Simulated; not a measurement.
# TlBiS2: a single-point run

Wanted: a converged single-point run for TlBiS2, and a check of what comes out. The structure is shown as the input types it. The cell is built on a prototype (ordering on rocksalt) and needn't be the phase found in nature.

Program: an electronic-structure code. Level of theory: density functional or hybrid calculation with the settings of its input, plane waves (as first typed). These are calculated values, not measurements.

1 further run of the same task is left out (for a known fault of the program).

## 1. Starting point

It takes space group R-3m (No. 166, trigonal). The conventional cell has a = 4.123 Å, b = 4.123 Å, c = 22.255 Å, α = 90.00°, β = 90.00°, γ = 120.00°. Tl (site symmetry -3m) is surrounded by 6 S at 3.20 Å. Bi (site symmetry -3m) has 6 S at 2.85 Å as nearest neighbours. S (site symmetry 3m) has 3 Bi at 2.85 Å and 3 Tl at 3.20 Å as nearest neighbours.

Structure file:

```cif
data_structure
_symmetry_space_group_name_H-M 'R-3m:H'
_symmetry_Int_Tables_number 166
_cell_length_a 4.1230
_cell_length_b 4.1230
_cell_length_c 22.2548
_cell_angle_alpha 90.000
_cell_angle_beta 90.000
_cell_angle_gamma 120.000
_cell_volume 327.62
loop_
_atom_site_label
_atom_site_type_symbol
_atom_site_symmetry_multiplicity
_atom_site_Wyckoff_symbol
_atom_site_fract_x
_atom_site_fract_y
_atom_site_fract_z
_atom_site_occupancy
Tl1 Tl 3 a 0.00000 0.00000 0.00000 1
Bi1 Bi 3 b 0.66667 0.33333 0.83333 1
S1 S 6 c 0.33333 0.66667 0.90360 1
```

## 2. Running it

The input, input.yaml:

```yaml
crystal:
  lattice:
    - [2.0614890848, 1.1902012781, 7.4182535731]
    - [-2.0614890848, 1.1902012781, 7.4182535731]
    - [0.0, -2.3804025561, 7.4182535731]
  atoms:
    - { symbol: Tl, position: [1.0, 0.0, 0.0] }
    - { symbol: Bi, position: [0.5, 0.5, 0.5] }
    - { symbol: S, position: [0.2369377339, 0.2369377339, 0.2369377339] }
    - { symbol: S, position: [0.7630622661, 0.7630622661, 0.7630622661] }
kpoints:
  mp_grid: { grid: [6, 6, 6] }
hamiltonian:
  xc: r2scan
scf:
  occupations: { method: fixed }
  n_extra_bands: 5
  convergence: { dr2_threshold: 1.0 }
  max_iter: 97
output:
  forces: true
  stress: true
  eigenvalues: true
```

The run is started by

```console
dft run input.yaml --threads 4 --pin off --max-ram 3686MiB --backend cpu --events-out ev --progress --plain --runs-dir out
```

Q: Will this input give a usable result? If not, why, and what should change?

The run converged and reported no error, with warnings (force scf threshold loose, stress scf threshold loose, unresolved pair at count). Its log warns: «scf.convergence.dr2_threshold = 1e0 eV is looser than this run's default, which is 1e-7 eV or tighter. The error in the forces grows as the threshold's square root ...»

The threshold asked is loose, but the program put off the close and ended at dr2 = 9.3e-8, so little accuracy was lost here.

Run again and compare: delete scf.convergence.dr2_threshold (the default then holds).

Of two timed runs behind this (inputs of 4 atoms), the shorter took 5 s of wall time and the longer 5.7 s, on 4 threads of Arm Neoverse V1. Among them: r2SCAN single point, 5 s. The hosts were shared with other jobs. The program was a development build.
